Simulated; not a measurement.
Relaxed free-standing sheet of LaSBr:

```
CELL_PARAMETERS angstrom
4.36969 0.00000 0.00000
-2.18485 3.78426 0.00000
0.00000 0.00000 32.00000
ATOMIC_POSITIONS crystal
La 0.00000 0.00000 0.50735
S 0.33333 0.66667 0.54290
Br 0.66667 0.33333 0.44975
```

Level of theory: DFT PBE+D3(BJ), scalar-relativistic, plane waves, PAW. Cutoff 420 eV; k points 6×6×1 on the computed 3-atom cell (Γ-centred); Gaussian smearing, width 0.02 eV; no spin polarisation. No periodic images along c.

- Band gap on the sampled k points: 3.50 eV
- Least direct gap: 3.56 eV
- Ionisation potential from the Kohn-Sham band edge: 7.08 eV (top face), 6.70 eV (bottom face)
- Electron affinity from the Kohn-Sham band edge: 3.57 eV (top face), 3.19 eV (bottom face)
- Bader charges (e): La1 1.87, S2 -1.18, Br3 -0.69

Spin-orbit coupling is left out, which matters for the bands of heavy elements. Empty f levels come out too low without a Hubbard U and can form the conduction band's edge or flat bands above it. The sheet is a generated trial structure of the 1T type, which may not exist.

Time and hardware: the PBE+D3(BJ) single point behind this (3 atoms in its input) took 33 s (wall time) on 2 threads of Arm Neoverse V1, with a peak memory of 0.67 GiB. The host was shared, and the program was a development build.
